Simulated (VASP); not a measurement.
# CaO in VASP: further runs

The runs below take CaO through relaxation of the atoms, with PBE.

All numbers are computed with VASP 6.6.1; they aren't measurements. Logs are shortened: lines on timing, memory, paths and dates and some standing lists are left out, and cuts for length are marked.

## (1) The slab as given

The cell holds a slab with vacuum, 10 atoms: a = 3.420 Å, b = 4.837 Å, c = 20.841 Å, α = 90.00°, β = 90.00°, γ = 90.00°.

The cell was built by a generator and needn't be a form met in nature.

## (2) Relaxation of the atoms, PBE

INCAR reads:

```
PREC = Accurate ; ENCUT = 700
EDIFF = 1E-7 ; ISMEAR = 0
SIGMA = 0.03 ; LREAL = False
LASPH = True ; NELM = 120
ALGO = Normal ; ISIF = 2
LWAVE = False ; LCHARG = False
LDIPOL = True ; IDIPOL = 3
DIPOL = 0.5 0.5 0.500 ; GGA = PE
IBRION = 2 ; NSW = 90
EDIFFG = -0.01 ; KPAR = 4
```

KPOINTS reads:

```
regular mesh
0
Gamma
  8 5 1
```

POSCAR reads:

```
CaO
1.0
    3.4204027700      0.0000000000      0.0000000000
    0.0000000000      4.8371800000      0.0000000000
    0.0000000000      0.0000000000     20.8407642400
Ca O
5 5
Direct
    0.0000000000      0.0000000000      0.3358802000
    0.5000000000      0.5000000000      0.4179413100
    0.0000000000      0.0000000000      0.5000024300
    0.5000000000      0.5000000000      0.5820635400
    0.0000000000      0.0000000000      0.6641198000
    0.0000000000      0.5000000000      0.3358802000
    0.5000000000      0.0000000000      0.4179413100
    0.0000000000      0.5000000000      0.5000024300
    0.5000000000      0.0000000000      0.5820635400
    0.0000000000      0.5000000000      0.6641198000
```

Potentials or basis: VASP PAW PBE potentials, release 64 (Ca_sv, O).

Started as:

```console
> cat potpaw_PBE.64/Ca_sv/POTCAR potpaw_PBE.64/O/POTCAR > POTCAR
> mpirun -np 4 vasp_std > vasp.out
```

OUTCAR:

```text
PREC = Accurate
   ENCUT = 700
   EDIFF = 1E-7
   ISMEAR = 0
   LREAL = False
   LASPH = True
   NELM = 120
   ISIF = 2
   GGA = PE
   IBRION = 2
   NSW = 90
   EDIFFG = -0.01

 ion  position               nearest neighbor table
   1  0.000  0.000  0.336-   6 2.42   6 2.42   7 2.42   7 2.42
   2  0.500  0.500  0.418-   7 2.42   7 2.42   6 2.42   6 2.42   8 2.42   8 2.42
   3  0.000  0.000  0.500-   8 2.42   8 2.42   9 2.42   9 2.42   7 2.42   7 2.42
   4  0.500  0.500  0.582-  10 2.42  10 2.42   9 2.42   9 2.42   8 2.42   8 2.42
   5  0.000  0.000  0.664-   9 2.42   9 2.42  10 2.42  10 2.42
   6  0.000  0.500  0.336-   1 2.42   1 2.42   2 2.42   2 2.42
   7  0.500  0.000  0.418-   2 2.42   2 2.42   1 2.42   1 2.42   3 2.42   3 2.42
   8  0.000  0.500  0.500-   3 2.42   3 2.42   4 2.42   4 2.42   2 2.42   2 2.42
   9  0.500  0.000  0.582-   5 2.42   5 2.42   4 2.42   4 2.42   3 2.42   3 2.42
  10  0.000  0.500  0.664-   4 2.42   4 2.42   5 2.42   5 2.42

  LATTYP: Found a simple orthorhombic cell.
 ALAT       =     3.4204027700
 B/A-ratio  =     1.4142135664
 C/A-ratio  =     6.0930731383

  Lattice vectors:

 A1 = (   3.4204027700,   0.0000000000,   0.0000000000)
 A2 = (   0.0000000000,   4.8371800000,   0.0000000000)
 A3 = (   0.0000000000,   0.0000000000,  20.8407642400)

Analysis of symmetry for initial positions (statically):
=====================================================================
 Subroutine PRICEL returns:
 Original cell was already a primitive cell.

 Routine SETGRP: Setting up the symmetry group for a
 simple orthorhombic supercell.

 Subroutine GETGRP returns: Found  8 space group operations
 (whereof  8 operations were pure point group operations)
 out of a pool of  8 trial point group operations.

The static configuration has the point symmetry D_2h.

Analysis of symmetry for dynamics (positions and initial velocities):
=====================================================================
 Subroutine PRICEL returns:
 Original cell was already a primitive cell.

 Routine SETGRP: Setting up the symmetry group for a
 simple orthorhombic supercell.

 Subroutine GETGRP returns: Found  8 space group operations
 (whereof  8 operations were pure point group operations)
 out of a pool of  8 trial point group operations.

The dynamic configuration has the point symmetry D_2h.

 Subroutine INISYM returns: Found  8 space group operations
 (whereof  8 operations are pure point group operations),
 and found     1 'primitive' translations

----------------------------------------------------------------------------------------

                                     Primitive cell

  volume of cell :     344.8126

  direct lattice vectors                    reciprocal lattice vectors
     3.420402770  0.000000000  0.000000000     0.292363229  0.000000000  0.000000000
     0.000000000  4.837180000  0.000000000     0.000000000  0.206732022  0.000000000
     0.000000000  0.000000000 20.840764240     0.000000000  0.000000000  0.047982885

  length of vectors
     3.420402770  4.837180000 20.840764240     0.292363229  0.206732022  0.047982885

  position of ions in fractional coordinates (direct lattice)
     0.000000000  0.000000000  0.335880200
     0.500000000  0.500000000  0.417941310
     0.000000000  0.000000000  0.500002430
     0.500000000  0.500000000  0.582063540
     0.000000000  0.000000000  0.664119800
     0.000000000  0.500000000  0.335880200
     0.500000000  0.000000000  0.417941310
     0.000000000  0.500000000  0.500002430
     0.500000000  0.000000000  0.582063540
     0.000000000  0.500000000  0.664119800

  ion indices of the primitive-cell ions
   primitive index   ion index
                 1           1
                 2           2
                 3           3
                 4           4
                 5           5
                 6           6
                 7           7
[... 54 lines left out ...]
   NGXF,Y,Z  is equivalent  to a cutoff of  29.16, 28.87, 28.72 a.u.
 SYSTEM =  unknown system
   PREC   = accura    normal or accurate (medium, high low for compatibility)
   ISTART =      0    job   : 0-new  1-cont  2-samecut
   ICHARG =      2    charge: 1-file 2-atom 10-const
   ISPIN  =      1    spin polarized calculation?
   LNONCOLLINEAR =      F non collinear calculations
   LSORBIT =      F    spin-orbit coupling
   LASPH  =      T    aspherical Exc in radial PAW
   ENCUT  =  700.0 eV  51.45 Ry    7.17 a.u.   7.38 10.44 44.96*2*pi/ulx,y,z
   NELM   =    120;   NELMIN=  2; NELMDL= -5     # of ELM steps
   EDIFF  = 0.1E-06   stopping-criterion for ELM
   LREAL  =      F    real-space projection
   EDIFFG = -.1E-01   stopping-criterion for IOM
   NSW    =     90    number of steps for IOM
   IBRION =      2    ionic relax: 0-MD 1-quasi-New 2-CG
   NFREE  =      1    steps in history (QN), initial steepest desc. (CG)
   ISIF   =      2    stress and relaxation
   ISYM   =      2    0-nonsym 1-usesym 2-fastsym
   POTIM  = 0.5000    time-step for ionic-motion
   TEBEG  =    0.0;   TEEND  =   0.0 temperature during run
   PSTRESS=    0.0 pullay stress
   NELECT =      80.0000    total number of electrons
   NUPDOWN=      -1.0000    fix difference up-down
   EMIN   =  10.00;   EMAX   =-10.00  energy-range for DOS
   EFERMI =   0.00;   METHOD = LEGACY
   ISMEAR =     0;   SIGMA  =   0.03  broadening in eV -4-tet -1-fermi 0-gaus
   EFERMI_NEDOS =   21; number of points for ismear=-14 and -15
   IALGO  =     38    algorithm
   IMIX   =      4    mixing-type and parameters
     AMIX     =   0.40;   BMIX     =  1.00
     AMIX_MAG =   1.60;   BMIX_MAG =  1.00
  volume/ion in A,a.u.               =      34.48       232.69
  Fermi-wavevector in a.u.,A,eV,Ry     =   1.005952  1.900973 13.768263  1.011939
  Thomas-Fermi vector in A             =   2.138663
   LORBIT       =      0    0 simple, 1 ext, 2 COOP (PROOUT), +10 PAW based schemes
   GGA     = PE    functional components
   LHFCALC =     F    Hartree Fock is set to
   AEXX    =    0.0000 exact exchange contribution
   IVDW    =     0    specifies the selected vdW correction
   LEPSILON=     F    determine dielectric tensor
   LRPA    =     F    only Hartree local field effects (RPA)
 conjugate gradient relaxation of ions
 non-spin polarized calculation
 Gauss-broadening in eV      SIGMA  =   0.03
  energy-cutoff  :      700.00
  volume of cell :      344.81
 maximum number of plane-waves:     14543
 NGX is ok and might be reduce to    30
   NGX = 15   NGY = 21   NGZ = 89

--------------------------------------- Ionic step        1  -------------------------------------------

 number of electron      79.9999993 magnetization

 Free energy of the ion-electron system (eV)
  ---------------------------------------------------
  ext. energy  EPLUGINS =         0.00000000
  ---------------------------------------------------
  free energy    TOTEN  =       -60.66224251 eV

  energy without entropy =      -60.66224251  energy(sigma->0) =      -60.66224251

------------------------ aborting loop because EDIFF is reached ----------------------------------------

  FORCE on cell =-STRESS in cart. coord.  units (eV):
  Direction    XX          YY          ZZ          XY          YZ          ZX
  --------------------------------------------------------------------------------------
  -------------------------------------------------------------------------------------
  Total        2.5149561    -10.9913566     -4.3077969     -0.0000000      0.0000000      0.0000000
  in kB       11.6857842    -51.0715151    -20.0162475     -0.0000000      0.0000000      0.0000000
  external PRESSURE =     -19.8006595 kB  Pullay stress =       0.0000000 kB
[... 113 lines left out ...]
  FREE ENERGIE OF THE ION-ELECTRON SYSTEM (eV)
  ---------------------------------------------------
  free  energy   TOTEN  =       -60.9381393927 eV

  energy  without entropy=      -60.9381393927  energy(sigma->0) =      -60.93813939

[... ionic steps 4 to 8 ...]

--------------------------------------- Ionic step        9  -------------------------------------------

 number of electron      79.9999991 magnetization

------------------------ aborting loop because EDIFF is reached ----------------------------------------
[... 41 lines left out ...]
 number of electron      79.9999992 magnetization

------------------------ aborting loop because EDIFF is reached ----------------------------------------

 vacuum level on the upper side and lower side of the slab       (xc-potential included)        -0.017         0.003

  FORCE on cell =-STRESS in cart. coord.  units (eV):
  Direction    XX          YY          ZZ          XY          YZ          ZX
  --------------------------------------------------------------------------------------
  -------------------------------------------------------------------------------------
  Total        4.7155585     -8.4774690     -0.2107761      0.0000000      0.0000000      0.0000000
  in kB       21.9109181    -39.3906958     -0.9793747      0.0000000      0.0000000      0.0000000
  external PRESSURE =      -6.1530508 kB  Pullay stress =       0.0000000 kB
[... 31 lines left out ...]
--------------------------------------- Ionic step       11  -------------------------------------------

 number of electron      79.9999992 magnetization

 dipolmoment           0.000000      0.000000     -0.001932 electrons x Angstroem

 Free energy of the ion-electron system (eV)
  ---------------------------------------------------
  ext. energy  EPLUGINS =         0.00000000
  ---------------------------------------------------
  free energy    TOTEN  =       -60.95497991 eV

  energy without entropy =      -60.95497991  energy(sigma->0) =      -60.95497991

 E-fermi :  -0.6358     XC(G=0):  -4.9879

 val. band max:       -0.8566948205   @ k =   0.0000   0.0000   0.0000
 cond. band min:       1.1257253044   @ k =   0.0000   0.0000   0.0000
 fundamental gap:      1.9824201249
 Fermi energy:        -0.6358406470

 k-point     1 :       0.0000    0.0000    0.0000
  band No.  band energies     occupation
      1     -40.3331      2.00000
      2     -40.3128      2.00000
      3     -39.7606      2.00000
      4     -38.5676      2.00000
      5     -38.5510      2.00000
      6     -21.7379      2.00000
[... 754 lines left out ...]
     47       4.3579      0.00000
     48       4.6192      0.00000

------------------------ aborting loop because EDIFF is reached ----------------------------------------

 vacuum level on the upper side and lower side of the slab       (xc-potential included)        -0.168        -0.148

  FORCE on cell =-STRESS in cart. coord.  units (eV):
  Direction    XX          YY          ZZ          XY          YZ          ZX
  --------------------------------------------------------------------------------------
  -------------------------------------------------------------------------------------
  Total        4.6996343     -8.4867692     -0.2276175      0.0000000      0.0000000      0.0000000
  in kB       21.8369265    -39.4339095     -1.0576283      0.0000000      0.0000000      0.0000000
  external PRESSURE =      -6.2182038 kB  Pullay stress =       0.0000000 kB
[... 25 lines left out ...]
  FREE ENERGIE OF THE ION-ELECTRON SYSTEM (eV)
  ---------------------------------------------------
  free  energy   TOTEN  =       -60.9549799146 eV

  energy  without entropy=      -60.9549799146  energy(sigma->0) =      -60.95497991

 reached required accuracy - stopping structural energy minimisation

 vacuum level on the upper side and lower side of the slab         2.501         2.523
```

It took 23 min on 4 MPI ranks of Intel Xeon Platinum 8488C (Sapphire Rapids), shared host; peak memory 0.74 GiB.

Results:

- Free energy: -60.9550 eV
- Energy gained by relaxing: 29.3 meV/atom
- Ionic steps: 11
- Largest force after relaxing: 0.004 eV/Å
- Band gap on the k mesh: 1.98 eV, direct

Forces on the atoms (eV/Å):
```
Ca   0.000  0.000  0.004
Ca   0.000  0.000  0.002
Ca   0.000  0.000  0.000
Ca   0.000  0.000 -0.002
Ca   0.000  0.000 -0.004
O    0.000  0.000 -0.001
O    0.000  0.000 -0.004
O    0.000  0.000  0.000
O    0.000  0.000  0.004
O    0.000  0.000  0.001
```

The path:
```csv
step,energy change (eV),largest force (eV/Å),pressure (GPa)
1,0.0000,0.9167,-1.98
2,-0.1775,0.4847,-1.66
3,-0.2759,0.2646,-0.97
4,-0.2841,0.1418,-0.88
5,-0.2845,0.1548,-0.86
6,-0.2884,0.0781,-0.83
7,-0.2898,0.0745,-0.79
8,-0.2910,0.0576,-0.75
9,-0.2927,0.0152,-0.63
10,-0.2927,0.0125,-0.62
11,-0.2927,0.0044,-0.62
```

Final structure:
```xyz
10
Lattice="3.4204 0.0000 0.0000 0.0000 4.8372 0.0000 0.0000 0.0000 20.8408" Properties=species:S:1:pos:R:3 pbc="T T T"
Ca    0.0000    0.0000    7.1091
Ca    1.7102    2.4186    8.6462
Ca    0.0000    0.0000   10.4204
Ca    1.7102    2.4186   12.1947
Ca    0.0000    0.0000   13.7317
O     0.0000    2.4186    7.1296
O     1.7102    0.0000    8.6401
O     0.0000    2.4186   10.4204
O     1.7102    0.0000   12.2008
O     0.0000    2.4186   13.7111
```

## (3) Relaxation of the atoms, PBE

INCAR reads:

```
SYSTEM = CaO
PREC = Accurate ; ENCUT = 700
EDIFF = 1E-7 ; ISMEAR = 0
SIGMA = 0.03 ; LREAL = .FALSE.
LASPH = .TRUE. ; NELM = 120
ALGO = Normal ; ISIF = 2
LWAVE = .FALSE. ; LCHARG = .FALSE.
LDIPOL = .TRUE. ; IDIPOL = 3
DIPOL = 0.5 0.5 0.500 ; GGA = PE
IBRION = 2 ; NSW = 90
EDIFFG = -0.01 ; KPAR = 4
```

KPOINTS reads:

```
Automatic mesh
0
G
  8 5 1
  0 0 0
```

POSCAR is that of step 2.

Potentials or basis: VASP PAW PBE potentials, release 64 (Ca_sv, O).

Started as:

```console
> cat potpaw_PBE.64/Ca_sv/POTCAR potpaw_PBE.64/O/POTCAR > POTCAR
> mpirun -np 4 vasp_std > vasp.out
```

Wall time 14 min (4 MPI ranks of Intel Xeon 6975P-C (Granite Rapids), shared host); peak memory 0.75 GiB.

It converged, with:

```
Free energy                  : -60.9550 eV
Energy gained by relaxing    : 29.3 meV/atom
Ionic steps                  : 11
Largest force after relaxing : 0.004 eV/Å
Band gap on the k mesh       : 1.98 eV, direct
```

Forces in eV/Å, atoms in the order of the input:
```
Ca   0.000  0.000  0.004
Ca   0.000  0.000  0.002
Ca   0.000  0.000  0.000
Ca   0.000  0.000 -0.002
Ca   0.000  0.000 -0.004
O    0.000  0.000 -0.001
O    0.000  0.000 -0.004
O    0.000  0.000  0.000
O    0.000  0.000  0.004
O    0.000  0.000  0.001
```

The path:
```csv
step,energy change (eV),largest force (eV/Å),pressure (GPa)
1,0.0000,0.9167,-1.98
2,-0.1775,0.4847,-1.66
3,-0.2759,0.2646,-0.97
4,-0.2841,0.1418,-0.88
5,-0.2845,0.1548,-0.86
6,-0.2884,0.0781,-0.83
7,-0.2898,0.0745,-0.79
8,-0.2910,0.0576,-0.75
9,-0.2927,0.0152,-0.63
10,-0.2927,0.0125,-0.62
11,-0.2927,0.0044,-0.62
```

Final structure:
```cif
data_structure
_symmetry_space_group_name_H-M 'P 1'
_symmetry_Int_Tables_number 1
_cell_length_a 3.4204
_cell_length_b 4.8372
_cell_length_c 20.8408
_cell_angle_alpha 90.000
_cell_angle_beta 90.000
_cell_angle_gamma 90.000
_cell_volume 344.81
loop_
_atom_site_label
_atom_site_type_symbol
_atom_site_fract_x
_atom_site_fract_y
_atom_site_fract_z
_atom_site_occupancy
Ca1 Ca 0.00000 0.00000 0.34111 1
Ca2 Ca 0.50000 0.50000 0.41487 1
Ca3 Ca 0.00000 0.00000 0.50000 1
Ca4 Ca 0.50000 0.50000 0.58514 1
Ca5 Ca 0.00000 0.00000 0.65889 1
O1 O 0.00000 0.50000 0.34210 1
O2 O 0.50000 0.00000 0.41458 1
O3 O 0.00000 0.50000 0.50000 1
O4 O 0.50000 0.00000 0.58543 1
O5 O 0.00000 0.50000 0.65790 1
```

Levels at points of the mesh, in eV from the valence-band top:
| k point | band 37 | band 38 | band 39 | band 40 | band 41 | band 42 | band 43 | band 44 |
| --- | --- | --- | --- | --- | --- | --- | --- | --- |
| (0.00, 0.00, 0.00) | -0.53 | -0.39 | -0.21 | 0.00 | 1.98 | 2.18 | 3.04 | 3.60 |
| (0.50, 0.00, 0.00) | -0.64 | -0.51 | -0.40 | -0.38 | 3.18 | 3.41 | 3.81 | 3.83 |
